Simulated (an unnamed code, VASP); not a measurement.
## Mn: VASP beside the unnamed code

Contents of INCAR:

```
SYSTEM = Mn
PREC     = Accurate       ! precision mode
ENCUT    = 520            ! plane-wave cutoff, eV
EDIFF    = 1E-6           ! SCF threshold, eV
ISMEAR   = -1             ! smearing method
SIGMA    = 0.1            ! smearing width, eV
LREAL    = .FALSE.        ! projectors in reciprocal space
LASPH    = .TRUE.         ! aspherical terms in the spheres
NELM     = 80             ! most SCF steps
ALGO     = Normal         ! electronic algorithm
ISIF     = 2              ! what is computed and relaxed
LWAVE    = .FALSE.        ! write WAVECAR
LCHARG   = .TRUE.         ! write CHGCAR
GGA      = B5             ! functional
ALDAX    = 1.0          
AGGAX    = 1.0          
AGGAC    = 1.0          
ALDAC    = 0.0          
LELF     = .TRUE.         ! ELF
LVHAR    = .TRUE.       
NBANDS   = 12             ! bands
```

The input KPOINTS:

```
Automatic mesh
0
G
  18 18 18
  0 0 0
```

POSCAR

```
Mn
1.0
   -1.4099365103      1.4099365103      1.4099365103
    1.4099365103     -1.4099365103      1.4099365103
    1.4099365103      1.4099365103     -1.4099365103
Mn
1
Direct
    0.0000000000      0.0000000000      0.0000000000
```

Input for the unnamed code:

```yaml
crystal:
  lattice:
    - [-1.4099365103, 1.4099365103, 1.4099365103]
    - [1.4099365103, -1.4099365103, 1.4099365103]
    - [1.4099365103, 1.4099365103, -1.4099365103]
  atoms:
    - { symbol: Mn, position: [0.0, 0.0, 0.0] }
hamiltonian:
  xc: blyp
  pseudopotentials:
    kind: paw
    paw:
      Mn: "pseudopotentials/Mn.paw"
basis:
  ecutwfc: 420
  fft_grid_basis: typed
kpoints:
  mp_grid: { grid: [18, 18, 18], shift: [0, 0, 0] }
magnetization:
  spin_polarized: false
scf:
  occupations: { method: fermi_dirac, width: 0.1 }
  lower_state_search: "off"
output:
  stress: true
```

Alike in both runs: task single point; functional BLYP; k mesh 18 × 18 × 18; occupations fermi-dirac, width 0.1 eV; no spin polarisation.

|  | VASP | unnamed code |
| --- | --- | --- |
| version | VASP 6.6.1 | unnamed code |
| potentials or method | VASP PAW PBE potentials, release 64 (Mn_pv) | plane waves (420 eV) with PAW, scalar-relativistic |
| plane-wave cutoff (eV) | 520 | 420 |
| valence electrons in the cell | 13 | 15 |

```csv
,VASP,unnamed code,unnamed code less VASP
pressure (GPa),0.1,0.0,-0.13
```

The functional is the same, so the differences come from potentials, cutoffs and numerics. The two sets of potentials don't hold the same shells in valence.

Caveats: the PAW data sets were made with another functional, which shifts forces and pressure a little (VASP); the run has no spin polarisation. Spin polarisation is off, so any magnetic state and its effect on volume and gap are missing.

How long it took:

|  | VASP | unnamed code |
| --- | --- | --- |
| wall time | not given | 1.2 s |
| run on | 1 core | 2 threads |
| processor | Intel Xeon Platinum 8375C (Ice Lake) | Arm Neoverse V1 |
| launch command | `mpirun -np 1 vasp_std > vasp.out` | not recorded |

Each run was timed once on a shared host, so it is rough. A time includes anything else that the run computed. The unnamed code was a development build. These times show the scale of the cost.
